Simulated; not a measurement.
Level of theory: DFT PBE, scalar-relativistic, plane waves, PAW. Settings: cutoff 420 eV, Γ-centred meshes spaced at most about 0.3 Å⁻¹ (2π included), Gaussian smearing. No spin polarisation.

These are static total energies at zero pressure.

Two forms of Al₃BAs₄ were relaxed alike.

1.

```
CELL_PARAMETERS angstrom
5.50939 0.00000 0.00000
0.00000 5.50939 0.00000
0.00000 0.00000 5.50939
ATOMIC_POSITIONS crystal
Al 0.50000 0.00000 0.50000
Al 0.50000 0.50000 0.00000
Al 0.00000 0.50000 0.50000
B 0.00000 0.00000 0.00000
As 0.22774 0.77226 0.77226
As 0.22774 0.22774 0.22774
As 0.77226 0.77226 0.22774
As 0.77226 0.22774 0.77226
```

2.

```
CELL_PARAMETERS angstrom
3.88188 0.00000 0.00000
-1.94094 3.36181 0.00000
0.00000 0.00000 12.96248
ATOMIC_POSITIONS crystal
Al 0.66667 0.33333 0.01173
Al 0.66667 0.33333 0.48968
Al 0.00000 0.00000 0.75063
B 0.00000 0.00000 0.25599
As 0.66667 0.33333 0.20463
As 0.66667 0.33333 0.67991
As 0.00000 0.00000 0.41840
As 0.00000 0.00000 0.94103
```

Task: Which is lower in energy, and by how much?

Result: Cell 1 is lower, by 40 meV/atom. Cell 1 has Al and B ordered on zinc blende sites, space group P-43m (No. 215), 20.9 Å³/atom and a gap of 0.54 eV on its mesh; cell 2 has Al and B ordered on wurtzite sites, space group P3m1 (No. 156), 21.1 Å³/atom and a gap of 0.15 eV. Counting As atoms around Al and B (those within 1.25 times the shortest such distance or 1.15 times the sum of covalent radii; a plus sign parts nearer from farther groups), cell 1 has Al 4, B 4 and cell 2 has Al 4, B 1+3. In cell 1, Al is surrounded by 4 As at 2.46 Å; B is surrounded by 4 As at 2.17 Å; As is surrounded by 1 B at 2.17 Å and 3 Al at 2.46 Å. In cell 2, Al on its first site has 4 As at 2.42–2.50 Å; around B lie 1 As at 2.11 Å and 3 As at 2.34 Å; around As on its first site lie 3 B at 2.34 Å and 1 Al at 2.50 Å; 5 more sites not described. Both come from invented guesses.

Kohn–Sham gaps at this level usually fall short of measured ones. Cells relaxed within their symmetry can be saddle points.
